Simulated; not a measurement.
## Na2SO4: Quadrupolar parameters

The cell is an entry of the Crystallography Open Database (COD) whose atoms were relaxed with PBE, the cell held.

Space group Fddd:1 (No. 70); a = 5.8680, b = 9.8290, c = 12.3020 Å.

```csv
site,Wyckoff,site symmetry,x,y,z
Na,16f,.2.,0.2500,0.4347,0.2500
S,8b,222,0.7500,0.7500,0.7500
O,32h,1,0.6028,0.6600,0.8186
```

One atom of each set is listed; the run and its k-mesh use a cell of 14 atoms with edges of 7.87, 6.81, 5.72 Å.

The numbers come from a DFT calculation (r2SCAN, plane waves and PAW, scalar-relativistic, 500 eV cutoff, Γ-centred 5×5×5 k-points, Fermi–Dirac smearing 0.02 eV).

C_Q = eQV_zz/h, which is 24.18 MHz for Q = 1 b and V_zz = 10²¹ V/m²; η = (V_xx − V_yy)/V_zz.

²³Na: I = 3/2, Q = 104.0 mb; 33S: I = 3/2, Q = -69.40 mb; O-17: I = 5/2, Q = -25.58 mb. Quadrupole moments are those of Pyykkö's year-2017 table.

Q: Which values are expected at the nuclei?

A: 

```json
{"site": "Na", "atoms": "4", "first shell": "6 O at 2.32–2.52 Å", "V_zz (10²¹ V/m²)": "-1.20", "η": "0.59", "C_Q (MHz)": "-3.01"}
{"site": "S", "atoms": "2", "first shell": "4 O at 1.50 Å", "V_zz (10²¹ V/m²)": "0.34", "η": "0.37", "C_Q (MHz)": "-0.574"}
{"site": "O", "atoms": "8", "first shell": "1 S at 1.50 Å; also 3 Na at 2.32–2.52 Å", "V_zz (10²¹ V/m²)": "14.08", "η": "0.10", "C_Q (MHz)": "-8.71"}
```

At O V_zz points along its bond to S (within 3°).

The largest force is 0.7 eV/Å, so the atoms aren't at the calculated equilibrium and relaxing them would move these values.

Time and hardware: the run behind this (14 atoms in its input) took 59 s on one thread of Arm Neoverse V1. The command was `dft run input.yaml --threads 1 --pin off --max-ram 2560MiB --backend cpu --events-out ev --progress --plain --runs-dir out`. The host was shared with other jobs. The program was a development build.
